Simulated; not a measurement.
Rb2S in the antifluorite structure, relaxed with r2SCAN. Space group Fm-3m (No. 225), cubic; a = 7.769 Å in the conventional setting, 39.08 Å³ an atom. S is surrounded by 8 Rb at 3.36 Å; Rb is surrounded by 4 S at 3.36 Å.

The axes x, y and z are those of this cell:
```yaml
crystal:
  lattice:
    - [0.00000, 3.88448, 3.88448]
    - [3.88448, 0.00000, 3.88448]
    - [3.88448, 3.88448, 0.00000]
  atoms:
    - { symbol: S, position: [0.00000, 0.00000, 0.00000] }
    - { symbol: Rb, position: [0.25000, 0.25000, 0.25000] }
    - { symbol: Rb, position: [0.75000, 0.75000, 0.75000] }
```

Unstrained: With PBE the valence top lies at X and the conduction bottom at Γ, 2.015 eV higher; the smallest vertical gap, at Γ, is 2.387 eV. With r2SCAN the valence top lies at X and the conduction bottom at Γ, 2.361 eV higher; the smallest vertical gap, at Γ, is 2.732 eV. With HSE06 the valence top lies at X and the conduction bottom at Γ, 2.917 eV higher; the smallest vertical gap, at Γ, is 3.295 eV. Meshes: PBE 6×6×6, r2SCAN 6×6×6, HSE06 4×4×4. Strains are changes of length per length. After each strain the atoms were relaxed again with r2SCAN within the symmetry that the strain leaves, so tilts or polar shifts that break it weren't tested; points keep the names that they have in the unstrained zone. Calculated for a static, non-magnetic cell.

(1) One strain changed the r2SCAN stress by xx +2.08, yy +2.08, zz 0.00 GPa (compression positive) and the gap by +0.098 eV (PBE), +0.107 eV (r2SCAN), +0.116 eV (HSE06). Which kind of strain was it, and roughly how large?

(2) Apply biaxial +3.63 % in x and y, z held. How far does the gap move, against the unstrained cell?

(3) One strain changed the r2SCAN stress by xx -0.18, yy -0.18, zz -0.48 GPa (compression positive) and the gap by -0.043 eV (PBE), -0.042 eV (r2SCAN), -0.049 eV (HSE06). Which kind of strain was it, and roughly how large?

Results:

(1) Epitaxial -5.73 % in the xy plane, free normal strain +4.61 %. The pattern of the stress gives the kind; the size needs the stiffness, so it is an estimate.

(2) PBE: the gap goes from 2.015 to 1.841 eV (-0.174 eV). r2SCAN: the gap goes from 2.361 to 2.194 eV (-0.167 eV). HSE06: the gap goes from 2.917 to 2.721 eV (-0.196 eV). The r2SCAN energy rises by 12.2 meV an atom.

(3) Uniaxial +1.65 % along z, other directions held. The pattern of the stress gives the kind; the size needs the stiffness, so it is an estimate.

The meshes of the hybrids are coarse, so their gaps aren't converged to the digits shown.

Run times: 15 timed runs behind this (inputs of 3 atoms) took 1.1 to 62 s of wall time each (median 4.7 s), on 2 to 4 threads of Intel Xeon Platinum 8375C (Ice Lake), where recorded. For example: PBE single point (3 runs), 1.1 to 1.2 s each on 4 threads; PBE band structure, 2.6 s on 2 threads; r2SCAN single point (4 runs), 2.4 to 4.7 s each on 2 to 4 threads; PBE relaxation, 5.7 s on 2 threads; r2SCAN relaxation, 14 s on 2 threads; HSE06 single point (4 runs), 23 to 62 s each on 2 to 4 threads. Launch command of the longest: `dft run input.yaml --threads 2 --pin off --max-ram 2211MiB --backend cpu --events-out ev --progress --plain --runs-dir out`. The times give a sense of scale, and aren't a controlled comparison. Some hosts were shared, so the times are rough. The program was a development build.
